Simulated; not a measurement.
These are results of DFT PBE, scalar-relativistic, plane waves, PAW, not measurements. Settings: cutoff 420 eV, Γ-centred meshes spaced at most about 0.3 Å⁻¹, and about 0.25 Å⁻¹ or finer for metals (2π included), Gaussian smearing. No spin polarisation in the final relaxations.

Temperature and zero-point effects are left out. All come from trial cells, and lower structures may exist.

**Question.** Which of these relaxed structures of BeS5 is the lowest in energy?
A.

```
CELL_PARAMETERS angstrom
7.53799 0.00000 0.00000
0.00000 7.53799 0.00000
0.00000 0.00000 3.68046
ATOMIC_POSITIONS crystal
Be 0.50000 0.50000 0.00000
S 0.50000 0.50000 0.50000
S 0.14115 0.14115 0.00000
S 0.85885 0.85885 0.00000
S 0.85885 0.14115 0.00000
S 0.14115 0.85885 0.00000
```

B.

```
CELL_PARAMETERS angstrom
4.39384 0.00000 0.00000
-2.19692 3.80517 0.00000
0.00000 0.00000 8.23388
ATOMIC_POSITIONS crystal
Be 0.00000 0.00000 0.00000
S 0.33333 0.66667 0.00000
S 0.00000 0.72180 0.50000
S 0.72180 0.00000 0.50000
S 0.27820 0.27820 0.50000
S 0.66667 0.33333 0.00000
```

C.

```
CELL_PARAMETERS angstrom
6.45067 0.00000 0.00000
0.00000 6.45067 0.00000
0.00000 0.00000 3.28002
ATOMIC_POSITIONS crystal
Be 0.00000 0.00000 0.50000
S 0.84874 0.50000 0.00000
S 0.15126 0.50000 0.00000
S 0.50000 0.15126 0.00000
S 0.50000 0.84874 0.00000
S 0.50000 0.50000 0.50000
```

D.

```
CELL_PARAMETERS angstrom
5.38903 0.00000 0.00000
-2.69452 4.66704 0.00000
0.00000 0.00000 4.51362
ATOMIC_POSITIONS crystal
Be 0.00000 0.00000 0.50000
S 0.33333 0.66667 0.28859
S 0.66667 0.33333 0.28859
S 0.66667 0.33333 0.71141
S 0.33333 0.66667 0.71141
S 0.00000 0.00000 0.00000
```

**Answer.** A. It has space group P4/mmm (No. 123); the next, D, with space group P6/mmm (No. 191), lies 216 meV/atom higher. Counting S atoms around Be (those within 1.25 times the shortest such distance or 1.15 times the sum of covalent radii), the lowest and the next both have Be 2. The lowest holds S–S units of three or more atoms (shortest 2.13 Å); the next holds S–S pairs (shortest 1.91 Å). Even the lowest lies +0.31 eV/atom against the elements.

No dispersion correction is applied, so the spacing and binding between layers, chains or molecules are poorly described (P4/mmm at 34.9 Å³/atom, P6/mmm, P-62m, P4/mmm at 22.7 Å³/atom), and this can change margins and order among such cells. A magnetic state wasn't ruled out in cells without spin, among them P4/mmm at 34.9 Å³/atom, P4/mmm at 22.7 Å³/atom. Cells relaxed within their symmetry can be saddle points. Some types were kept out of the candidates beforehand, so the set may lack a known form.

Timing: 4 of the runs behind this (PBE cell relaxation; inputs of 6 atoms) needed 67 s to 2.5 min of wall time each, on one thread of Intel Xeon Platinum 8259CL (Skylake/Cascade Lake). Launch command: `dft run input.yaml --threads 1 --pin off --max-ram 2560MiB --backend cpu --events-out ev --progress --plain --runs-dir out`. The hosts were shared with other jobs. The program was a development build.
